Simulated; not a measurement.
Ac2O3 under several functionals and dispersion corrections (calculated)

Starting cell:

```cif
data_structure
_symmetry_space_group_name_H-M 'P-3m1'
_symmetry_Int_Tables_number 164
_cell_length_a 4.0827
_cell_length_b 4.0827
_cell_length_c 6.2916
_cell_angle_alpha 90.000
_cell_angle_beta 90.000
_cell_angle_gamma 120.000
_cell_volume 90.82
loop_
_atom_site_label
_atom_site_type_symbol
_atom_site_symmetry_multiplicity
_atom_site_Wyckoff_symbol
_atom_site_fract_x
_atom_site_fract_y
_atom_site_fract_z
_atom_site_occupancy
Ac1 Ac 2 d 0.33333 0.66667 0.24495 1
O1 O 1 a 0.00000 0.00000 0.00000 1
O2 O 2 d 0.33333 0.66667 0.64457 1
```

Plane waves and PAW, scalar-relativistic (no spin–orbit coupling), 6×6×4 k-mesh. No spin polarisation. In the setting of the table the starting cell (space group P-3m1) has 4.083 × 4.083 × 6.292 Å, angles 90.0 / 90.0 / 120.0°. Each functional was followed to zero pressure with shape and atoms relaxed, then fitted over four more volumes within ±4 % of it. The measured volume is 18.16 Å³/atom.

(1) What cell, stiffness and gap does each give?

Answers

(1) 
```csv
functional,V0 (Å³/atom),against the measured volume (%),cell,B0 (GPa),B′ from the pressures,gap on the mesh,cutoff (eV)
r2SCAN + D4,18.02,-0.8,"4.081 × 4.081 × 6.247 Å, angles 90.0 / 90.0 / 120.0°",106,3.6,4.18 eV,600
r2SCAN + rVV10,18.10,-0.4,"4.086 × 4.086 × 6.257 Å, angles 90.0 / 90.0 / 120.0°",104,3.5,4.06 eV,600
```

Nearest to the measured volume is r2SCAN + rVV10 (-0.4 %); the calculation has no thermal expansion or zero-point motion. Of 3 runs of this kind 1 is left out: 1 is in doubt (a loose fit, a gap or moment that comes and goes along the fit, no cell at zero pressure, a state that may not be the lowest or a known fault).

Caveats: gaps at these levels are rough, and mostly too small; pairwise dispersion coefficients are little tested past Rn (r2SCAN + D4); the cell was built from a structure type's sites at the measured volume.

Points behind the fit for r2SCAN + D4:

| V (Å³/atom) | E − Emin (meV/atom) | P (GPa) |
| --- | --- | --- |
| 17.300 | 10.07 | 4.65 |
| 17.661 | 2.43 | 2.21 |
| 18.021 | 0.00 | 0.01 |
| 18.382 | 2.32 | -2.03 |
| 18.742 | 8.97 | -3.86 |

Cost: 12 of the runs behind this (inputs of 5 atoms) took 8.6 to 17 s of wall time each (median 13 s), on 8 threads of Arm Neoverse V2. Launch command: `dft run input.yaml --threads 8 --pin off --max-ram 12288MiB --backend cpu --events-out ev --progress --plain --runs-dir out`. The hosts were shared, and the program was a development build.
